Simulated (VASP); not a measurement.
CuO:

```
Cu O
1.0
     3.28802    0.00000    0.00000
    -1.64401    2.84751    0.00000
     0.00000    0.00000    5.38502
Cu O
2 2
Direct
  0.66667 0.33333 0.00000
  0.33333 0.66667 0.50000
  0.66667 0.33333 0.62520
  0.33333 0.66667 0.12520
```

Measurements of this composition are mostly on another form, of space group No. 15.

| Property | Result |
| --- | --- |
| Program | VASP 6.6.1 |
| Task | relaxation of cell and atoms |
| Functional | r2SCAN |
| Potentials or basis | VASP PAW PBE potentials, release 64 (Cu, O) |
| Cutoff | 600 eV |
| k mesh | 9 × 9 × 5 |
| Occupations | gaussian, width 0.05 eV |
| Spin | no spin polarisation |

At the start: pressure -14.3 GPa; volume 12.60 Å³/atom.

**Question.** How do energy, volume and symmetry change on relaxing?

**Answer.** Over 13 steps the energy falls by 78.1 meV/atom and the volume is 11.10 Å³/atom (-11.9 %); space group P6_3mc (No. 186, to 0.05 Å).

Step by step:
```tsv
step	energy change (eV)	largest force (eV/Å)	pressure (GPa)	volume (Å³)
1	0.0000	0.0550	-14.26	50.42
2	-0.2301	0.1677	8.38	42.67
3	-0.2818	0.1239	0.04	44.75
4	-0.2816	0.1257	0.40	44.64
5	-0.2872	0.1435	0.41	44.62
6	-0.3015	0.1823	0.34	44.53
7	-0.3086	0.0412	-0.12	44.30
8	-0.3108	0.1145	0.03	44.39
9	-0.3068	0.2292	0.08	44.38
10	-0.3124	0.0014	0.05	44.39
11	-0.3124	0.0030	0.02	44.39
12	-0.3124	0.0007	0.05	44.40
13	-0.3124	0.0010	0.04	44.41
```

Final structure:
```xyz
4
Lattice="3.0949 0.0000 0.0000 -1.5475 2.6803 0.0000 0.0000 0.0000 5.3541" Properties=species:S:1:pos:R:3 pbc="T T T"
Cu    1.5475    0.8934    5.3013
Cu    0.0000    1.7869    2.6243
O     1.5475    0.8934    3.4002
O     0.0000    1.7869    0.7231
```

Caveat: the PAW data sets were made with another functional, which shifts forces and pressure a little; the run has no spin polarisation.

The r2SCAN cell relaxation behind this (4 atoms in its input) needed 13 min of wall time on one MPI rank of Intel Xeon 6975P-C (Granite Rapids). Launch command: `mpirun -np 1 vasp_std > vasp.out`. The host was shared with other jobs.
